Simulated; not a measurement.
## Sn started midway between two neighbours in chalcopyrite ZnSnP2, 65 atoms, charge +1

All numbers come from an electronic-structure code (PAW, plane waves, no spin–orbit coupling) at the single k point (¼, ¼, ¼) without its symmetry partners. The atoms were relaxed with PBEsol in a fixed cell; other functionals are single points on those atoms unless said otherwise. The valence top and gap of the host come from its small cell on a dense mesh, with the band extrema sought between the mesh points, lined up by the mean potential, PBEsol gap 0.80 eV, r²SCAN gap 1.29 eV. The charge correction uses an assumed dielectric constant of 10.

Relaxed structure:

```xyz
65
Lattice="11.2438 -0.0002 -0.0001 -0.0002 11.2438 -0.0001 -0.0001 -0.0001 11.2810" Properties=species:S:1:pos:R:3 pbc="T T T"
Zn    0.0375    0.0377    0.0155
Zn   11.2408    5.6329   11.2445
Zn    5.6147   11.2348   11.2748
Zn    5.6870    5.6732   11.2769
Zn    0.0413    2.8419    2.8419
Zn   11.2379    8.5124    2.8569
Zn    5.9124    2.7336    2.6710
Zn    5.6606    8.4680    2.8259
Zn    2.8715   11.2336    8.5068
Zn    2.7993    5.6658    8.4959
Zn    8.4566    0.0267    8.4869
Zn    8.4744    5.6275    8.5205
Zn    2.6358    2.7243    5.8805
Zn    2.8274    8.4713    5.6776
Zn    8.4767    2.8211    5.6851
Zn    8.4846    8.4911    5.6555
Sn   11.2373    0.0103    5.6473
Sn   11.2272    5.6783    5.6992
Sn    5.7280   11.1906    5.7355
Sn    4.2320    4.0057    4.2344
Sn    2.8003   11.2425    2.8068
Sn    2.6979    5.8941    2.7028
Sn    8.5160    0.0232    2.8708
Sn    8.5178    5.6827    2.8202
Sn    2.8493    2.8453    0.0272
Sn    2.8489    8.5064   11.2647
Sn    8.5251    2.8605    0.0144
Sn    8.4724    8.4791    0.0416
Sn   11.2403    2.8570    8.5358
Sn    0.0323    8.4732    8.4867
Sn    5.6643    2.8215    8.5314
Sn    5.6451    8.4803    8.5574
Sn    5.7704    5.8374    5.7964
P     1.2917    1.4442    1.4238
P     1.1533    7.1900    1.2914
P     7.0245    1.3248    1.3201
P     6.9309    7.0572    1.4273
P     1.4657    1.3338    7.1958
P     1.5654    7.0702    7.0829
P     7.2066    1.4472    7.1003
P     7.3046    7.1724    7.1992
P     4.3696    4.3162    1.4018
P     4.3870    9.8689    1.4366
P    10.0523    4.2618    1.4333
P    10.0198    9.8932    1.4301
P     4.2737    1.4174    4.2873
P     4.2455    7.2640    4.2563
P     9.8837    1.6049    4.2669
P     9.8706    7.2279    4.2686
P     1.3983    4.1821    4.2356
P     1.4319    9.7258    4.2626
P     7.1368    4.1554    4.2754
P     7.0834    9.7072    4.2334
P     4.2345    1.2841    9.9084
P     4.2307    6.8967    9.9056
P     9.8611    1.2808    9.8945
P     9.8540    6.9377    9.8857
P     4.1306    4.2592    7.1414
P     4.1220    9.8317    7.0957
P     9.7104    4.2374    7.0975
P     9.7218    9.8685    7.0811
P     1.4449    4.3847    9.9076
P     1.4313   10.0231    9.8845
P     7.0757    4.3759    9.9161
P     7.0733   10.0188    9.9190
```

Chemical potentials μ are those of reference phases of the elements at zero temperature by the same functional (the usual solids, diamond for C, grey Sn, and the molecules H2, N2, O2, F2, Cl2, Br2 and S8).

```tsv
functional	E(defect) − E(host) − Σ nμ + q·E_VBM (eV)	monopole (eV)	alignment (eV)	formation energy at E_F = VBM (eV)	moment (μB)	wall time, shared host
PBEsol	3.08	0.18	0.15	3.41	0.9	56 s on NVIDIA H100 (relaxation)
r²SCAN	4.01	0.18	0.14	4.33	1.0	20 s on NVIDIA H100
```

r²SCAN one-electron levels near the gap (the ten most localised at most), from the host's valence top, not corrected for the charge's images:

| level (eV) | spin | filling | atoms sharing it | element of the atom with most weight |
| --- | --- | --- | --- | --- |
| -0.22 | up | 1.00 | 33.1 | spread |
| -0.18 | down | 1.00 | 43.8 | spread |
| -0.15 | up | 1.00 | 50.2 | spread |
| -0.14 | down | 1.00 | 50.4 | spread |
| -0.09 | up | 1.00 | 42.5 | spread |
| -0.05 | down | 1.00 | 29.9 | spread |
| 1.34 | up | 1.00 | 31.4 | spread |
| 1.53 | down | 0.00 | 42.9 | spread |

The charge may sit partly in a band of the host, at the cell's one k point and not at the band edge; then the formation energy is too high and the charge correction doesn't apply as it stands.

All elements are taken at their own reference at once; growth conditions shift these energies, within the limits that competing phases set.

One k point and a cell of this size can leave errors of several tenths of an eV in such numbers.
